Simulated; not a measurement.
# TaC: a prediction, then the measurements

Computed with DFT PBE, scalar-relativistic, plane waves, PAW.

Cutoff 420 eV; k points 18×18×18 on the computed 2-atom cell (Γ-centred); Gaussian smearing, width 0.10 eV; no spin polarisation.

Relaxed structure:

```
Ta C
1.0
     0.00000    2.23791    2.23791
     2.23791    0.00000    2.23791
     2.23791    2.23791    0.00000
Ta C
1 1
Direct
  0.50000 0.50000 0.50000
  0.00000 0.00000 0.00000
```

* Space group: Fm-3m (No. 225)
* Volume per atom: 11.21 Å³
* Formation energy from the elements' standard states (uncorrected): -0.593 eV/atom
* Kohn–Sham band gap: none (metal)
* Density of states at the Fermi level: 0.6 states/eV per cell
* Orbital (Löwdin) character within 0.5 eV of the Fermi level: Ta 5d 70 %, C 2p 24 %
* Bulk modulus: 324 GPa
* Its pressure derivative: 4.2
* Bader charge by site (e): Ta (1 in the cell) 1.91, C (1 in the cell) -1.91

Spin-orbit coupling is left out, which matters for the bands of heavy elements.

**Against measurements.**

Against the measured lattice constant a of TaC, 4.454 Å (a printed reference work (textbook)), the calculated 4.476 Å is off by +0.5 %. The calculation is for 0 K without zero-point motion.

The cell was reached from a generator's guess, though it ends in a space group that the part of the Crystallography Open Database at hand lists for this formula. Löwdin shares on free-atom orbitals overweight diffuse shells.

Wall-clock times with 2 atoms in the input, where recorded: PBE cell relaxation (2 runs), 4.2 to 16 s each; PBE single point, 25 s. They ran on one thread of Arm Neoverse V1. Launch command: `dft run input.yaml --threads 1 --pin off --max-ram 2560MiB --backend cpu --events-out ev --progress --plain --runs-dir out`. Each time covers all that its run computed. The hosts were shared, and the program was a development build.
